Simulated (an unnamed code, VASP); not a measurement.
## Two plane-wave programs on B3As

```
B As
1.0
     4.22797    0.00000    0.00000
    -0.89969    3.09208    0.00000
    -0.01155    0.15208    3.69816
B As
3 1
Direct
  0.76046 0.65655 0.55602
  0.84948 0.41179 0.86629
  0.95970 0.73019 0.95494
  0.36377 0.71229 0.59101
```

Alike in both runs: task relaxation of cell and atoms; functional PBE; k mesh 4 × 6 × 6; occupations gaussian, width 0.1 eV; no spin polarisation.

|  | VASP | unnamed code |
| --- | --- | --- |
| version | VASP 6.6.1 | unnamed code |
| potentials or method | VASP PAW PBE potentials, release 64 (B, As) | scalar-relativistic, plane waves, PAW |
| plane-wave cutoff (eV) | 600 | 420 |
| valence electrons in the cell | 14 | 24 |

```tsv
	VASP	unnamed code	unnamed code less VASP
gap on the k mesh at the Fermi level, each at its own relaxed structure (eV)	none	none	-
relaxed volume (Å³/atom)	15.05	11.62	-3.431
relaxed cell length with the largest relative difference (Å)	3.931	2.834	-1.0972
energy change over the relaxation (meV/atom)	-2990	-3263	-273.6
```

A gap of «none» marks a metal or a gap that the smearing closes. One of these differences is far larger than is usual between the two programs; its cause wasn't traced. The two sets of potentials don't hold the same shells in valence.

Caveats: the k mesh is coarse (spacing up to 0.39 Å⁻¹), so the values aren't converged; the volume moved by over 15 %.

Run times:

|  | VASP | unnamed code |
| --- | --- | --- |
| wall time | not given | 70 s |
| run on | 1 core | 1 thread |
| processor | Intel Xeon 6975P-C (Granite Rapids) | Intel Xeon 6975P-C (Granite Rapids) |
| launch command | `mpirun -np 1 vasp_std > vasp.out` | `dft run input.yaml --threads 1 --pin off --max-ram 2560MiB --backend cpu --events-out ev --progress --plain --runs-dir out` |

Each run was timed once on a host shared with other jobs, which can slow it. The unnamed code's time covers its whole relaxation, of 20 steps. The unnamed code was a development build.
